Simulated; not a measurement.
A plane-wave DFT run (scalar-relativistic PAW potentials unless the input names others): input and command.

```yaml
crystal:
  lattice:
    - [6.8260591438, 0.0, 0.0]
    - [-3.4130295719, 5.9115406262, 0.0]
    - [0.0, 0.0, 5.3646346853]
  atoms:
    - { symbol: Cs, position: [0.3333333333, 0.6666666667, 0.5] }
    - { symbol: Cs, position: [0.6666666667, 0.3333333333, 0.5] }
    - { symbol: Zr, position: [0.0, 0.0, 0.0] }
    - { symbol: F, position: [0.2466453196, 0.0, 0.2134287495] }
    - { symbol: F, position: [0.0, 0.2466453196, 0.2134287495] }
    - { symbol: F, position: [0.7533546804, 0.7533546804, 0.2134287495] }
    - { symbol: F, position: [0.0, 0.7533546804, 0.7865712505] }
    - { symbol: F, position: [0.7533546804, 0.0, 0.7865712505] }
    - { symbol: F, position: [0.2466453196, 0.2466453196, 0.7865712505] }
basis:
  ecutwfc: 420
kpoints:
  mp_grid: { grid: [6, 6, 4] }
hamiltonian:
  xc: pbe
  hubbard: { sites: [{ species: Zr, l: d, u_eff: 20.0 }] }
scf:
  occupations: { method: gaussian, width: 0.02 }
  max_iter: 100
output:
  forces: true
  eigenvalues: true
  stress: true
```

```bash
dft run input.yaml --threads 1 --pin off --max-ram 2560MiB --backend cpu --events-out ev --progress --plain --runs-dir out
```

Abridged log:
```
Cs: projections on atomic orbitals take those of the free atom [Kr 4d10] 5s2 5p6 6s1, of charge +0.00 (hamiltonian.pseudopotentials.projection_atoms); the dataset's partial waves leave at most 8.5e-6 of an orbital's norm unspanned inside its sphere
Zr: projections on atomic orbitals take those of the free atom [Ar 3d10] 4s2 4p6 4d2 5s2, of charge +0.00 (hamiltonian.pseudopotentials.projection_atoms); the dataset's partial waves leave at most 4.4e-6 of an orbital's norm unspanned inside its sphere
F: projections on atomic orbitals take those of the free atom [He] 2s2 2p5, of charge +0.00 (hamiltonian.pseudopotentials.projection_atoms); the dataset's partial waves leave at most 1.6e-8 of an orbital's norm unspanned inside its sphere
Pseudopotentials: kind: paw
Pseudopotential: Cs, paw, valence charge 9, recommended cutoff 420 eV (normal)
Pseudopotential: Zr, paw, valence charge 12, recommended cutoff 420 eV (normal)
Pseudopotential: F, paw, valence charge 7, recommended cutoff 420 eV (normal)
Functional definition: PBE
Crystal: 9 atoms, lattice volume = 216.477 Å³
Basis set: ecut = 420 eV, 4253 PW (Γ), exchange–correlation on 96×96×72 points (8 copies of the dense FFT grid, shifted against one another)
Bands: 45, of which v1, the nominal top of the filled ones, is band 36 counted from 1 (35 counted from 0)
Symmetry: 12 space group operations
Space group: P-31m (ITA 162), of the structure as read, at distance tolerance 6.0e-5 Å
k-points: 24 of 144
Initial density: superposition of atomic densities (chi_scale 0.1, normalization cell, long waves of neutral atoms under a Hubbard term (reshape's long-wave potential 0.05 eV rms, cloud 3.01 Å wide))
Initial wavefunctions: pseudopotential atomic-orbital guess
Functional: x = pbe(κ = 0.804, μ = 0.21951497), c = pbe(β = 0.06672455)
SCF iter   1: F=—  HF=-20380.591374 eV  |F-HF|=—  |Δ(HF+E_count)|=         —  Δρ=7.02e-2  dr2=1.25e1  ethr=3.10e-3  ⟨swp⟩=10.0  Hψ=5329  notcnv=0
SCF iter   2: F=—  HF=-20378.144262 eV  |F-HF|=—  |Δ(HF+E_count)|=    2.45e0  Δρ=2.66e-2  dr2=3.10e0  ethr=3.10e-3  ⟨swp⟩=3.9  Hψ=2686  notcnv=0  defer=73
SCF iter   3: F=—  HF=-20377.637201 eV  |F-HF|=—  |Δ(HF+E_count)|=   5.07e-1  Δρ=1.23e-2  dr2=1.01e0  ethr=3.10e-3  ⟨swp⟩=3.2  Hψ=2021  notcnv=0  defer=73
SCF iter   4: F=—  HF=-20377.363384 eV  |F-HF|=—  |Δ(HF+E_count)|=   2.74e-1  Δρ=4.01e-3  dr2=4.65e-2  ethr=1.40e-3  ⟨swp⟩=3.9  Hψ=2252  notcnv=0  defer=77
SCF iter   5: F=—  HF=-20377.374484 eV  |F-HF|=—  |Δ(HF+E_count)|=   1.11e-2  Δρ=8.90e-4  dr2=2.10e-3  ethr=6.45e-5  ⟨swp⟩=3.4  Hψ=2230  notcnv=0  defer=77
SCF iter   6: F=—  HF=-20377.375265 eV  |F-HF|=—  |Δ(HF+E_count)|=   7.81e-4  Δρ=1.83e-4  dr2=1.11e-4  ethr=2.91e-6  ⟨swp⟩=2.1  Hψ=1854  notcnv=0  defer=77
SCF iter   7: F=—  HF=-20377.375359 eV  |F-HF|=—  |Δ(HF+E_count)|=   9.43e-5  Δρ=7.38e-5  dr2=1.06e-5  ethr=1.54e-7  ⟨swp⟩=2.0  Hψ=1821  notcnv=0  defer=77
SCF iter   8: F=—  HF=-20377.375306 eV  |F-HF|=—  |Δ(HF+E_count)|=   5.30e-5  Δρ=1.51e-5  dr2=3.78e-7  ethr=1.47e-8  ⟨swp⟩=2.2  Hψ=1795  notcnv=0  defer=77
SCF iter   9: F=-20377.375306 eV  HF=-20377.375306 eV  |F-HF|=1.29e-8  |Δ(HF+E_count)|=   1.90e-7  Δρ=2.25e-6  dr2=1.92e-8  ethr=1.39e-10  ⟨swp⟩=15.9  Hψ=6819  notcnv=0
SCF 1 converged in 9 iterations: F = -20377.375306 eV  dr2 = 1.92e-8
SCF converged after 9 iterations
Free energy (F): -20377.375306 eV
Harris-Foulkes:  -20377.375306 eV  (|F-HF|=1.29e-8)
Internal energy: -20377.375306 eV  (E = F + TS)
E sigma→0 (E₀):  -20377.375306 eV
Fermi energy:    3.838094 eV
--- Forces (eV/Å), atoms counted from 1 ---
  atom   1  Cs     0.00000000     0.00000000     0.00000000
  atom   2  Cs     0.00000000     0.00000000     0.00000000
  atom   3  Zr     0.00000000     0.00000000     0.00000000
  atom   4  F      1.42659454     0.00000000     0.95955454
  atom   5  F     -0.71329727     1.23546711     0.95955454
  atom   6  F     -0.71329727    -1.23546711     0.95955454
  atom   7  F      0.71329727    -1.23546711    -0.95955454
  atom   8  F     -1.42659454     0.00000000    -0.95955454
  atom   9  F      0.71329727     1.23546711    -0.95955454
--- Stress (GPa, compression-positive) ---
        5.520184       0.000000       0.000000
        0.000000       5.520184       0.000000
        0.000000       0.000000       5.071812
  P = ⅓ Tr σ = 5.3707 GPa (53.707 kbar)
Occupation matrices written to <dir>
```

Find the fault.

The fault is an enormous or negative U (hamiltonian.hubbard: not typed → {"sites": [{"species": "Zr", "l": "d", "u_eff": 20.0}]}, the first being the value of the sound run). Setting it back cures it. The run converged all the same, with an energy at zero smearing 1.3 eV/atom above the reference's (the Hamiltonian itself differs), pressure 5.37 GPa, largest force 1.719 eV/Å, gap on the mesh 6.36 eV, so convergence alone doesn't show that an input is right. A reference run on usual settings, whose relaxation ended at this geometry, converged, and the end of its own relaxation has pressure 0.00 GPa, largest force 0.004 eV/Å, gap on the mesh 6.66 eV.

The run took 13 s on 1 thread of Intel(R) Xeon(R) 6975P-C (Granite Rapids), on a shared host, peak memory 0.72 GiB.